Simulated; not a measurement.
# ZnSnN2: a single-point run

Aim: a sound single-point run of ZnSnN2. The structure is shown as the input types it. The cell is built on a prototype (ordering on zincblende) and needn't be the phase found in nature.

Program: an electronic-structure code. Level of theory: density functional or hybrid calculation with the settings of its input, plane waves. These are calculated values, not measurements.

3 further runs of the same task are left out: 2 for a known fault of the program, 1 that didn't finish.

**1. The starting structure**

It takes space group R3m (No. 160, trigonal). The conventional cell has a = 3.388 Å, b = 3.388 Å, c = 16.408 Å, α = 90.00°, β = 90.00°, γ = 120.00°. Zn (site symmetry 3m) has 4 N at 2.03 to 2.11 Å as nearest neighbours. Sn (site symmetry 3m) has 4 N at 2.01 to 2.11 Å as nearest neighbours. Around N (site symmetry 3m) lie 1 Sn at 2.01 Å and 3 Zn at 2.03 Å. Around N (site symmetry 3m) lie 1 Zn at 2.11 Å and 3 Sn at 2.11 Å.

As a file:

```
CELL_PARAMETERS angstrom
1.69389 0.97797 5.46918
-1.69389 0.97797 5.46918
0.00000 -1.95594 5.46918
ATOMIC_POSITIONS crystal
Zn 0.00548 0.00548 0.00548
Sn 0.49509 0.49509 0.49509
N 0.37230 0.37230 0.37230
N 0.87713 0.87713 0.87713
```

**2. The calculation**

input.yaml reads:

```yaml
crystal:
  lattice:
    - [1.6938911208, 0.9779684946, 5.4691800158]
    - [-1.6938911208, 0.9779684946, 5.4691800158]
    - [0.0, -1.9559369891, 5.4691800158]
  atoms:
    - { symbol: Zn, position: [1.0054824419, 0.0054824419, 0.0054824419] }
    - { symbol: Sn, position: [0.4950926469, 0.4950926469, 0.4950926469] }
    - { symbol: "N", position: [0.3722977454, 0.3722977454, 0.3722977454] }
    - { symbol: "N", position: [0.8771271658, 0.8771271658, 0.8771271658] }
kpoints:
  mp_grid: { grid: [6, 6, 6] }
hamiltonian:
  xc: pbesol
scf:
  occupations: { method: cold, width: 1.5 }
  n_extra_bands: 5
output:
  forces: true
  stress: true
  eigenvalues: true
```

Launch:

```bash
$ dft run input.yaml --threads 4 --pin off --max-ram 3686MiB --backend cpu --events-out ev --progress --plain --runs-dir out
```

What happens when this is run?

The run converged and reported no error. Convergence says nothing about whether the input makes sense.

Look at the input: scf.occupations.width is 1.5. A smearing this wide moves electrons out of filled levels into empty ones.

To check: set scf.occupations.width to 0.001.

Time and hardware: of two timed runs behind this (inputs of 4 atoms), the shorter took 0.98 s of wall time and the longer 1.1 s, on 4 threads (processor not recorded). The program was a development build.
